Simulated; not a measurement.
BaTe (honeycomb monolayer), relaxed with r2SCAN. In-plane lattice: a = 5.703 Å, b = 5.703 Å, γ = 120.0°; thickness between the outer nuclei 0.00 Å. Around Ba lie 3 Te at 3.29 Å; around Te lie 3 Ba at 3.29 Å.

```xyz
2
Lattice="5.7028 0.0000 0.0000 -2.8514 4.9388 0.0000 0.0000 0.0000 24.6000" Properties=species:S:1:pos:R:3 pbc="T T F"
Ba    0.0000    3.2925    8.1990
Te    2.8514    1.6463    8.2010
```
The sheet repeats along a and b alone.

The questions ask for values computed with an electronic-structure code on this geometry. These are computed values for a non-magnetic cell that may be hypothetical; none is a measurement.

Given (6×6×1 mesh): PBE gives a direct gap of 2.52 eV at Γ.

(1) How does the gap change from PBE to LDA (6×6×1)?

(2) How does the gap change from PBE to PBE+SOC (6×6×1)?

(3) Estimate the gap with r2SCAN on 6×6×1.

(4) What does HSE06+SOC give for the gap (6×6×1 mesh)?

(5) Order these levels by the gap that they give, smallest first.
A. PBE0
B. r2SCANh
C. LDA
D. HSE06
E. PBE
F. r2SCAN

Results:

(1) LDA gives a direct gap of 2.44 eV at Γ. The gap differs by -0.08 eV from PBE's.

(2) PBE+SOC gives an indirect gap of 2.39 eV, from K to Γ; the least direct gap is 2.46 eV at Γ. The gap differs by -0.13 eV from PBE's.

(3) With r2SCAN the gap is 3.10 eV and direct, at Γ. The gap differs by +0.58 eV from PBE's.

(4) With HSE06+SOC the valence top lies at K and the conduction bottom at Γ, 3.10 eV higher; the smallest vertical gap, at Γ, is 3.17 eV. Spin-orbit coupling itself accounts for -0.14 eV. The gap differs by +0.58 eV from PBE's.

(5) C (2.44 eV), E (2.52 eV), F (3.10 eV), D (3.24 eV), B (3.56 eV), A (3.93 eV).

Only the levels marked +SOC include spin-orbit coupling.

Set aside, since their points miss a band edge that the other levels read or their mesh is too coarse: LC-ωPBE.

Timing: 10 timed runs behind this (inputs of 2 atoms) took 6.4 s to 2.9 min of wall time each (median 20 s), on 2 threads of AMD EPYC 7R13 (Zen 3), plus one NVIDIA H100 GPU for 7 of the runs. Among them: LDA single point, 6.4 s on 2 threads; PBE relaxation, 16 s on one NVIDIA H100 GPU, with 2 threads; HSE06 single point, 82 s on one NVIDIA H100 GPU, with 2 threads; r2SCANh single point, 2.2 min on one NVIDIA H100 GPU, with 2 threads. Each time covers all that its run computed. The hosts were shared, so the times are rough. The program was a development build.
